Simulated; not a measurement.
## A series in volume scale on Si

All results are calculated. Plane-wave DFT, scalar-relativistic PAW made under PBE with cores redone for the functional, no dispersion; the given relaxed cell is scaled uniformly, energy at zero smearing counts from the unscaled cell, pressure at the given Fermi-Dirac smearing is positive in compression.

The cell before it is scaled or strained (space group P6_3/mmc, No. 194):
```
cell vectors (Å)
   2.7305     0.0000     0.0000
  -1.3652     2.3646     0.0000
   0.0000     0.0000     9.0572
atoms (fractions of the cell vectors)
Si  0.00000  0.00000  0.00000
Si  0.00000  0.00000  0.50000
Si  0.33333  0.66667  0.25000
Si  0.66667  0.33333  0.75000
```

Settings of every row: spin polarised no; functional RPBE; wave cutoff 420 eV; smearing width 0.1 eV; k mesh 15x15x4.

Atom starting moment: 0 on all atoms.

Limits: the cell comes from a prototype or a list of computed structures and needn't be the stable phase.

```
row  volume scale  V (Å³/atom)  pressure (GPa)  energy change per atom (meV)
  1          0.88       12.865               ?                             ?
  2          0.92        13.45            8.18                         27.05
  3          0.96       14.035            3.63                          6.07
  4          1.04       15.204           -3.03                           6.1
  5          1.08       15.789           -5.43                         22.02
  6          1.12       16.374           -7.33                         45.71
```

Question: what pressure and energy change per atom should row 1 give?

Worked fit of pressure. Take u = (V_r/V)^(2/3) − 1 with V_r = 15.204 Å³ an atom, which is twice the finite (Eulerian) strain; such expansions in the strain, on which the Birch-Murnaghan equation of state is built, carry the rest volume and the bulk modulus. The shown rows have u = 0.08515, 0.05478, 0, -0.02486, -0.04822. Least squares give pressure = −3.037 + 104.379 × u + 320.37 × u² GPa; a straight line predicts inner rows, each left out in turn, worse (root mean square 0.63 against 0.016 GPa). The rows lie off it by 0.01, -0.01, 0.01, 0.00, 0.00. The pressure vanishes at u = 0.0269, or V = 14.61 Å³ an atom, and there the bulk modulus at fixed shape and fractions is B = −V dP/dV = (2/3)(1 + u) dP/du = 83.2 GPa. Letting shape and atoms relax would as a rule lower it, by much in layered, chain or molecular crystals. The withheld row has u = 0.1178, so the fit gives −3.037 + 104.379 × (0.1178) + 320.37 × (0.1178)² = 13.70 GPa.

The calculation gave 13.9 GPa. The fit lies 0.20 GPa (1.4 % of the value, 0.94 % of the column's range) below it; its largest miss of a shown row is 0.01 GPa. This row lies beyond the range of the fit.

Worked fit of energy change per atom. Take u = (V_r/V)^(2/3) − 1 with V_r = 15.204 Å³ an atom, which is twice the finite (Eulerian) strain; such expansions in the strain, on which the Birch-Murnaghan equation of state is built, carry the rest volume and the bulk modulus. The shown rows have u = 0.08515, 0.05478, 0, -0.02486, -0.04822. Least squares give energy change per atom = 6.081 − 437.045 × u + 8015.39 × u² meV; a straight line predicts inner rows, each left out in turn, worse (root mean square 16 against 0.17 meV). The rows lie off it by 0.07, -0.12, 0.02, 0.12, -0.08 (root mean square 0.09 meV). The withheld row has u = 0.1178, so the fit gives 6.081 − 437.045 × (0.1178) + 8015.39 × (0.1178)² = 65.83 meV.

The calculation gave 66.59 meV. The fit lies 0.76 meV (1.1 % of the value, 1.3 % of the column's range) below it; its largest miss of a shown row is 0.12 meV. This row lies beyond the range of the fit.

Run times: 7 timed runs behind this (RPBE equation of state; inputs of 4 atoms) took 2.1 to 3.4 s of wall time each (median 2.4 s), on 2 threads of Intel Xeon Platinum 8488C (Sapphire Rapids). Launch command: `dft run input.yaml --threads 2 --pin off --max-ram 5120MiB --backend cpu --events-out ev --progress --plain --runs-dir out`. The hosts were shared, and the program was a development build.
